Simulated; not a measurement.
## Ta started on a B site in zincblende BP, 64 atoms, charge +1

The calculation used an electronic-structure code, DFT, PBEsol, PAW, plane waves.

Command:

```sh
dft run in.yaml --threads 7 --pin off --max-ram 13300MiB --runs-dir r --events-out ev --progress --plain
```

The input less its lattice and atoms (starting moments on atoms near the defect: 1 μB in all):

```yaml
crystal:
  symmetry: { detect: false }
kpoints:
  mp_grid: { grid: [1, 1, 1], shift: [0.25, 0.25, 0.25] }
hamiltonian:
  xc: pbesol
total_charge: 1
magnetization:
  spin_polarized: true
scf:
  occupations: { method: fermi_dirac, width: 0.01 }
relax:
  f_tol: 0.03
  max_steps: 80
  escape_saddle: false
  adjacent_minimum: "off"
output:
  forces: true
  eigenvalues: true
  populations: true
  charged_corrections: { epsilon: 11 }
```

Start:

```
B Ta P
1.0
     9.04038    0.00000    0.00000
     0.00000    9.04038    0.00000
     0.00000    0.00000    9.04038
B Ta P
31 1 32
Cartesian
  9.0349 8.9949 9.0393
  0.0010 9.0370 4.5080
  0.0224 4.5375 8.9946
  9.0020 4.5301 4.5418
  4.5251 9.0115 0.0250
  4.5080 9.0386 4.4885
  4.5324 4.4891 0.0133
  2.2840 2.2468 0.0015
  2.2279 2.2289 4.5451
  2.2525 6.7883 0.0056
  2.2841 6.8147 4.5500
  6.7899 2.2412 0.0042
  6.7523 2.2961 4.4741
  6.7681 6.8105 0.0149
  6.7881 6.8233 4.5028
  2.3003 0.0158 2.2170
  2.2793 0.0087 6.7843
  2.2851 4.4892 2.2464
  2.2502 4.5467 6.7888
  6.8032 0.0342 2.2619
  6.7928 0.0233 6.8054
  6.7766 4.5384 2.2666
  6.7421 4.5216 6.8176
  0.0179 2.2561 2.2415
  9.0117 2.2708 6.8013
  9.0060 6.7799 2.2294
  0.0016 6.7576 6.7629
  4.5473 2.2553 2.2777
  4.5062 2.2683 6.7979
  4.5130 6.7906 2.2451
  4.4852 6.8168 6.7735
  4.5275 4.5182 4.5105
  1.1446 1.1702 1.1338
  1.1476 1.1451 5.6665
  1.1469 5.6329 1.1177
  1.1468 5.5909 5.6678
  5.6368 1.1061 1.1187
  5.6382 1.1688 5.6277
  5.6344 5.6424 1.1302
  5.6542 5.6578 5.6409
  3.3742 3.3775 1.1315
  3.4044 3.3766 5.5977
  3.4013 7.8855 1.1433
  3.4170 7.9175 5.6819
  7.9523 3.4253 1.1399
  7.9093 3.3708 5.6594
  7.9134 7.9289 1.1216
  7.8950 7.8907 5.6570
  3.3589 1.1477 3.3992
  3.3935 1.1346 7.9438
  3.3873 5.6529 3.4057
  3.4011 5.6696 7.9084
  7.8829 1.1376 3.3627
  7.9165 1.1241 7.9257
  7.9023 5.6585 3.3646
  7.9106 5.6204 7.9385
  1.1114 3.4244 3.3458
  1.1669 3.4119 7.8829
  1.1260 7.8881 3.3906
  1.1200 7.9016 7.8954
  5.6532 3.4088 3.3563
  5.6305 3.3854 7.8981
  5.6781 7.8695 3.3857
  5.6301 7.9011 7.8946
```

Steps:

```json
{"step": "start", "energy less the first (eV)": "0.000", "largest force component (eV/Å)": "8.892"}
{"step": "1", "energy less the first (eV)": "-7.246", "largest force component (eV/Å)": "3.559"}
{"step": "2", "energy less the first (eV)": "-9.367", "largest force component (eV/Å)": "0.731"}
{"step": "3", "energy less the first (eV)": "-9.500", "largest force component (eV/Å)": "0.274"}
{"step": "4", "energy less the first (eV)": "-9.552", "largest force component (eV/Å)": "0.370"}
{"step": "5", "energy less the first (eV)": "-9.587", "largest force component (eV/Å)": "0.385"}
{"step": "6", "energy less the first (eV)": "-9.609", "largest force component (eV/Å)": "0.227"}
{"step": "7", "energy less the first (eV)": "-9.620", "largest force component (eV/Å)": "0.200"}
{"step": "8", "energy less the first (eV)": "-9.634", "largest force component (eV/Å)": "0.172"}
{"step": "9", "energy less the first (eV)": "-9.643", "largest force component (eV/Å)": "0.089"}
{"step": "10", "energy less the first (eV)": "-9.646", "largest force component (eV/Å)": "0.038"}
{"step": "11", "energy less the first (eV)": "-9.647", "largest force component (eV/Å)": "0.025"}
```

A structure on the way, about -9.37 eV from the start:

```
B Ta P
1.0
     9.04038    0.00000    0.00000
     0.00000    9.04038    0.00000
     0.00000    0.00000    9.04038
B Ta P
31 1 32
Direct
  0.99993 0.99988 0.99986
  0.99902 0.99978 0.50052
  0.00087 0.50124 0.99928
  0.99929 0.50036 0.49991
  0.50095 0.99974 0.99931
  0.49974 0.99849 0.49972
  0.50030 0.50000 0.99874
  0.24980 0.24988 0.00017
  0.24272 0.24147 0.50072
  0.24971 0.75099 0.00025
  0.24341 0.75861 0.50262
  0.75058 0.24966 0.99958
  0.75501 0.24437 0.50112
  0.75050 0.75145 0.99959
  0.75499 0.75678 0.49898
  0.24998 0.00077 0.24877
  0.24918 0.00028 0.75110
  0.24656 0.49935 0.24616
  0.24408 0.50336 0.75515
  0.75171 0.00033 0.24940
  0.75104 0.00048 0.75022
  0.75617 0.50341 0.24375
  0.75470 0.49999 0.75564
  0.00050 0.24977 0.24939
  0.99931 0.24975 0.75034
  0.00005 0.75049 0.24952
  0.99969 0.75054 0.74989
  0.50069 0.24256 0.24332
  0.50148 0.24353 0.75613
  0.50206 0.75772 0.24297
  0.49877 0.75709 0.75508
  0.48967 0.48460 0.48789
  0.12517 0.12567 0.12494
  0.12084 0.12102 0.62642
  0.12340 0.62615 0.12296
  0.12376 0.62596 0.62513
  0.62658 0.12094 0.12115
  0.62527 0.12328 0.62510
  0.62517 0.62633 0.12286
  0.63921 0.64170 0.63953
  0.37588 0.37524 0.12390
  0.35293 0.35329 0.64949
  0.37522 0.87980 0.12119
  0.37490 0.87725 0.62677
  0.87962 0.37568 0.12126
  0.87607 0.37522 0.62550
  0.87620 0.87564 0.12464
  0.87775 0.87804 0.62570
  0.37519 0.12317 0.37544
  0.37479 0.12181 0.87938
  0.35598 0.65280 0.35668
  0.37538 0.62672 0.87599
  0.87856 0.12148 0.37477
  0.87541 0.12511 0.87542
  0.87632 0.62650 0.37511
  0.87812 0.62659 0.87786
  0.12431 0.37473 0.37574
  0.12241 0.37555 0.87778
  0.12122 0.88014 0.37464
  0.12450 0.87541 0.87560
  0.65070 0.35392 0.35080
  0.62545 0.37507 0.87563
  0.62649 0.87676 0.37472
  0.62612 0.87862 0.87721
```

End:

```xyz
64
Lattice="9.0404 0.0000 0.0000 0.0000 9.0404 0.0000 0.0000 0.0000 9.0404" Properties=species:S:1:pos:R:3 pbc="T T T"
B     0.0043    0.0058    0.0093
B     9.0067    9.0083    4.5442
B     0.0145    4.5374    9.0225
B     0.0041    4.5299    4.5366
B     4.5359    0.0158    9.0221
B     4.5283    0.0057    4.5365
B     4.5313    4.5330    0.0045
B     2.2696    2.2710    0.0265
B     2.1965    2.1982    4.5697
B     2.2663    6.7909    0.0064
B     2.1917    6.8826    4.5730
B     6.7893    2.2679    0.0065
B     6.8813    2.1935    4.5731
B     6.7858    6.7873    9.0274
B     6.7593    6.7611    4.5158
B     2.2663    0.0226    2.2667
B     2.2505    0.0024    6.8058
B     2.2525    4.5426    2.2778
B     2.2169    4.5470    6.8413
B     6.7938    0.0095    2.2638
B     6.7795    9.0320    6.7811
B     6.8910    4.5692    2.1756
B     6.7678    4.5158    6.7708
B     0.0212    2.2678    2.2666
B     0.0006    2.2522    6.8060
B     0.0077    6.7953    2.2639
B     9.0308    6.7810    6.7811
B     4.5408    2.2537    2.2776
B     4.5456    2.2182    6.8412
B     4.5677    6.8928    2.1750
B     4.5145    6.7692    6.7705
Ta    4.2070    4.2086    4.0598
P     1.1405    1.1418    1.1417
P     1.0770    1.0788    5.6800
P     1.1305    5.6653    1.1304
P     1.1304    5.6591    5.6633
P     5.6632    1.1317    1.1302
P     5.6577    1.1317    5.6633
P     5.6625    5.6640    1.1199
P     5.5997    5.6010    5.5969
P     3.4180    3.4198    1.1509
P     3.2158    3.2172    5.8812
P     3.3976    7.9773    1.0858
P     3.3988    7.9388    5.6809
P     7.9756    3.3993    1.0862
P     7.9371    3.4005    5.6809
P     7.9155    7.9172    1.1299
P     7.8837    7.8851    5.6516
P     3.3956    1.1338    3.4331
P     3.3944    1.1226    7.9452
P     3.2066    6.0443    3.1962
P     3.3976    5.6621    7.9239
P     7.9627    1.0971    3.3996
P     7.9083    1.1255    7.9222
P     7.9343    5.6710    3.4004
P     7.9051    5.6537    7.8992
P     1.1322    3.3973    3.4330
P     1.1212    3.3959    7.9454
P     1.0954    7.9640    3.3997
P     1.1240    7.9100    7.9220
P     6.0422    3.2070    3.1957
P     5.6604    3.3991    7.9239
P     5.6694    7.9362    3.4002
P     5.6520    7.9064    7.8991
```

The calculation finished and met its thresholds.

Time: 2.3 min of wall time on 7 threads of a Neoverse-V2 processor, on a host shared with other runs; peak host memory 2 GiB.

Problem. How much energy did the relaxation gain, and which atom moved most?

Solution. 9.65 eV in 11 steps, from a start with small random displacements; atom 32 (Ta) moved 0.63 Å, the median atom 0.05 Å (drift of the whole cell removed).

The moment started at 1 μB and ended at 1.0 μB; no other spin state is shown. The one k point has no symmetry partners, which can distort the end along one axis.
